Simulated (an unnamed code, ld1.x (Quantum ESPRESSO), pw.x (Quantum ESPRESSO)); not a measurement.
## vanadium: does the RRKJ potential hold in the solid?

* Element: V
* Generator: ld1.x (Quantum ESPRESSO) 7.5
* Type: norm-conserving RRKJ (Kleinman–Bylander form)
* Functional: PBE
* Relativity: scalar-relativistic
* Frozen core: [Ar]
* Valence charge: 5
* Reference configuration: 3d3 4s0 4p0 (charge +2)
* Partial waves: 4p (bound, empty): rc 3.15 bohr; 3d (bound): rc 2.30 bohr; 4s (bound, empty): rc 2.55 bohr
* Local potential: the s channel
* Core correction: Bessel-smoothed model core inside 1.20 bohr
* rho0: 0.001

Atomic tests: cutoffs needed: 35 Ry and 45 Ry (the cutoffs (Ry, on a coarse ladder) from which the occupation-weighted sum of valence levels, in a spherical-Bessel basis at the reference potential, stays within 10 and 1 mRy of its value at 400 Ry); ghost test: no extra level below or beside the all-electron valence levels (p, d, s, f tested) (spherical-Bessel basis up to 400 Ry, 20 bohr box); configuration tests: 1 of 7 tests not solved or not reliable.

Crystal test: bcc V in pw.x 7.5, no spin, 15³ k-points, Fermi–Dirac smearing 0.01 Ry, cutoffs 55/220 Ry. The reference is all-electron LAPW (unnamed code) with the same functional, mesh and smearing; V0 and B0 come from Birch–Murnaghan fits to the pressures at five volumes. Errors are pseudo minus all-electron; Δ is the rms difference of the E(V) curves that follow from these fits, minima aligned, over ±6 % about the mean V0. Mesh and smearing are coarse, so the numbers serve the comparison and aren't converged zero-temperature values; the lattice is a test structure that the element need not adopt.

| V (Å³/atom) | P all-electron (GPa) | P pseudo (GPa) |
| --- | --- | --- |
| 12.758 | 11.27 | 31.36 |
| 13.093 | 5.78 | 24.40 |
| 13.429 | 0.92 | 18.20 |
| 13.765 | -3.39 | 12.66 |
| 14.100 | -7.21 | 7.70 |

All-electron: a0 = 3.000 Å (V0 = 13.50 Å³/atom), B0 = 179.4 GPa.

Pseudopotential: mean pressure error (GPa): +17.39. The pressure does not cross zero within the volumes sampled, so no fit is given. The largest radius (3.15 bohr) exceeds half the bond length (2.45 bohr), so the spheres overlap, which is one possible source of error among others. This is a poor potential for the solid. Atomic configuration tests: 1 of 7 tests not solved or not reliable.

Problem. At the middle volume, how do free energy and pressure move when the wave cutoff is lowered (ecutrho kept at four times it)?

Solution.

| cutoff (Ry) | shift of F (meV/atom) | shift of P (GPa) |
| --- | --- | --- |
| 25 | +1497.3 | -116.63 |
| 33 | +29.5 | -2.92 |
| 44 | +7.6 | -0.68 |

The run at the middle volume (120 k-points, 16 iterations) took about 9.9 s on one core of a shared host (Neoverse-V2, 32 threads, 247 GiB, load 22).
